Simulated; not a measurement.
Computed with DFT PBE, scalar-relativistic, plane waves, PAW. Cutoff 420 eV, Γ-centred meshes of about 0.25 Å⁻¹ or finer for metals and 0.3 Å⁻¹ for insulators (2π included), Gaussian smearing. Collinear spin where magnetic atoms keep a moment.

Structures of Ba₂RuO₄, relaxed with PBE:

A. (ferromagnetic moments up to 0.9 μB)

Space group I4/mmm (No. 139). a = 6.084 Å, b = 6.084 Å, c = 7.307 Å, α = 90.00°, β = 90.00°, γ = 90.00°
```csv
atom,site,symmetry,x,y,z
Ba,4d,-4m2,0.0000,0.5000,0.2500
Ru,2a,4/mmm,0.0000,0.0000,0.0000
O,8h,m.2m,0.2196,0.2196,0.0000
```

B. (ferromagnetic moments up to 0.6 μB)

Space group I4/mmm (No. 139). a = 3.998 Å, b = 3.998 Å, c = 13.519 Å, α = 90.00°, β = 90.00°, γ = 90.00°
```
atom  site  symmetry       x       y       z
  Ba    4e       4mm  0.5000  0.5000  0.1454
  Ru    2a     4/mmm  0.0000  0.0000  0.0000
   O    4c      mmm. 0.0000  0.5000  0.0000
   O    4e       4mm  0.0000  0.0000  0.1541
```

With PBE the energies per atom relative to A are: B −100 meV.

**Question.** What do the differences become with r2SCAN (500 eV) at these PBE geometries?

**Answer.** The order stays B < A.

| cell | group | coarse PBE screen (meV/atom, to 10) | PBE, fine mesh (meV/atom) | r2SCAN at the PBE cell (meV/atom) | r2SCAN pressure (GPa) | gap PBE (eV) | gap r2SCAN (eV) |
| --- | --- | --- | --- | --- | --- | --- | --- |
| A | I4/mmm | 0 | 0 | 0 | -1.9 | 0.00 | 0.14 |
| B | I4/mmm | -100 | -100 | -151 | -1.4 | 0.00 | 0.00 |

Energies count from A, gaps are read on the mesh, and pressure is positive in compression.

With atoms moved at random, B came back. A had no clear such test and can be a saddle point.

Wall-clock times, where recorded: r2SCAN single point (2 runs, 7 atoms), 76 s to 3 min each on one thread; PBE cell relaxation (2 runs, 7 atoms), 3 to 5.6 min each on one thread; PBE phonon run, 14 min on 3 threads. They ran on Intel Xeon 6975P-C (Granite Rapids). The times give a sense of scale, and aren't a controlled comparison. The hosts were shared with other jobs. The program was a development build.
